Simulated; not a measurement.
Method: DFT PBE, scalar-relativistic, plane waves, PAW. All cells share a 420 eV cutoff and Γ-centred k meshes spaced about 0.3 Å⁻¹ or finer (0.25 for metals, 2π included). No spin polarisation.

Structures of GeAs4, relaxed with PBE:

A.

```cif
data_structure
_symmetry_space_group_name_H-M 'I4/m'
_symmetry_Int_Tables_number 87
_cell_length_a 8.2543
_cell_length_b 8.2543
_cell_length_c 3.4975
_cell_angle_alpha 90.000
_cell_angle_beta 90.000
_cell_angle_gamma 90.000
_cell_volume 238.30
loop_
_atom_site_label
_atom_site_type_symbol
_atom_site_symmetry_multiplicity
_atom_site_Wyckoff_symbol
_atom_site_fract_x
_atom_site_fract_y
_atom_site_fract_z
_atom_site_occupancy
Ge1 Ge 2 a 0.00000 0.00000 0.00000 1
As1 As 8 h 0.21618 0.65143 0.50000 1
```

B.

```cif
data_structure
_symmetry_space_group_name_H-M 'P3m1'
_symmetry_Int_Tables_number 156
_cell_length_a 4.1256
_cell_length_b 4.1256
_cell_length_c 8.5472
_cell_angle_alpha 90.000
_cell_angle_beta 90.000
_cell_angle_gamma 120.000
_cell_volume 125.98
loop_
_atom_site_label
_atom_site_type_symbol
_atom_site_symmetry_multiplicity
_atom_site_Wyckoff_symbol
_atom_site_fract_x
_atom_site_fract_y
_atom_site_fract_z
_atom_site_occupancy
Ge1 Ge 1 a 0.00000 0.00000 0.44749 1
As1 As 1 c 0.66667 0.33333 0.56679 1
As2 As 1 a 0.00000 0.00000 0.15978 1
As3 As 1 c 0.66667 0.33333 0.85410 1
As4 As 1 b 0.33333 0.66667 0.00664 1
```

With PBE the energies per atom relative to A are: B +37 meV.

Problem. Does r2SCAN, as single points on these cells at 500 eV, keep the order?

Solution. The order stays A < B.

| cell | group | coarse PBE screen (meV/atom, to 10) | PBE, fine mesh (meV/atom) | r2SCAN at the PBE cell (meV/atom) | r2SCAN pressure (GPa) | gap PBE (eV) | gap r2SCAN (eV) |
| --- | --- | --- | --- | --- | --- | --- | --- |
| A | I4/m | 0 | 0 | 0 | -1.7 | 0.00 | 0.00 |
| B | P3m1 | 40 | 37 | 56 | -2.0 | 0.00 | 0.00 |

Energies count from A, gaps are read on the mesh, and pressure is positive in compression.

Even the lowest cell shown lies +0.21 eV/atom against the elements' standard structures at this level. Cells relaxed within their symmetry can be saddle points.

Wall times with 5 atoms in the input, where recorded: r2SCAN single point (2 runs), 79 to 95 s each; PBE cell relaxation (2 runs), 4.3 to 9 min each. They ran on one thread of AMD EPYC 7R43 (Zen 3). Launch command: `dft run input.yaml --threads 1 --pin off --max-ram 2560MiB --backend cpu --events-out ev --progress --plain --runs-dir out`. This isn't a like-for-like benchmark. The hosts were shared with other jobs. The program was a development build.
